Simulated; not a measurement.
Level of theory: DFT PBE, scalar-relativistic, plane waves, PAW. All cells share a 420 eV cutoff and Γ-centred k meshes spaced about 0.3 Å⁻¹ or finer (0.25 for metals, 2π included). No spin polarisation in the final relaxations.

These are static total energies at zero pressure. All come from trial cells, and lower structures may exist.

Task: Which of these relaxed structures of Mg2ZnTeS2 is the lowest in energy?
A.

```xyz
12
Lattice="6.1600 -3.6088 0.0000 6.1600 3.6088 0.0000 0.0000 0.0000 6.8053" Properties=species:S:1:pos:R:3 pbc="T T T"
Mg    8.3874   -1.1018    6.6806
Mg    3.9326   -1.1018    6.6806
Mg    8.3874    1.1018    3.2780
Mg    3.9326    1.1018    3.2780
Zn    6.1600    2.2150    0.1548
Zn    6.1600   -2.2150    3.5575
Te    6.1600   -2.4442    0.9073
Te    6.1600    2.4442    4.3100
S     8.2068    1.1877    0.8016
S     4.1132    1.1877    0.8016
S     8.2068   -1.1877    4.2042
S     4.1132   -1.1877    4.2042
```

B.

```xyz
6
Lattice="4.1327 0.0000 0.0000 -2.0664 3.5791 0.0000 0.0000 0.0000 10.2772" Properties=species:S:1:pos:R:3 pbc="T T T"
Mg    0.0000    2.3860    3.6791
Mg    2.0664    1.1930    6.9013
Zn    0.0000    0.0000   10.0435
Te    0.0000    0.0000    2.4168
S     2.0664    1.1930    9.3642
S     0.0000    2.3860    6.1345
```

C.

```xyz
6
Lattice="-1.9021 1.9021 8.5009 1.9021 -1.9021 8.5009 1.9021 1.9021 -8.5009" Properties=species:S:1:pos:R:3 pbc="T T T"
Mg    0.0000    0.0000   13.9476
Mg    0.0000    0.0000    3.0541
Zn    0.0000    0.0000    8.5009
Te    0.0000    0.0000    0.0000
S     0.0000    0.0000   11.4083
S     0.0000    0.0000    5.5934
```

Result: A. It has space group Cmc2_1 (No. 36); the next, B, with space group P3m1 (No. 156), lies 86 meV/atom higher. Counting S or Te atoms around Mg and Zn (for each partner element, those within 1.25 times its shortest distance or 1.15 times the sum of covalent radii, where it is the nearest in units of that sum or under 1.3), the lowest and the next both have Mg 4, Zn 4.

These runs have no spin–orbit coupling, which can matter for Te. With atoms moved at random, Cmc2_1 and P3m1 came back. Without a clear test, and held by symmetry: I4/mmm. Some candidate types were left out of the draw beforehand, so a known form may be missing.

Cost: 6 of the runs behind this (PBE cell relaxation; inputs of 6 to 12 atoms) needed 12 s to 4.2 min of wall time each (median 62 s), on one thread of Intel Xeon 6975P-C (Granite Rapids). Launch command: `dft run input.yaml --threads 1 --pin off --max-ram 2560MiB --backend cpu --events-out ev --progress --plain --runs-dir out`. The hosts were shared, and the program was a development build.
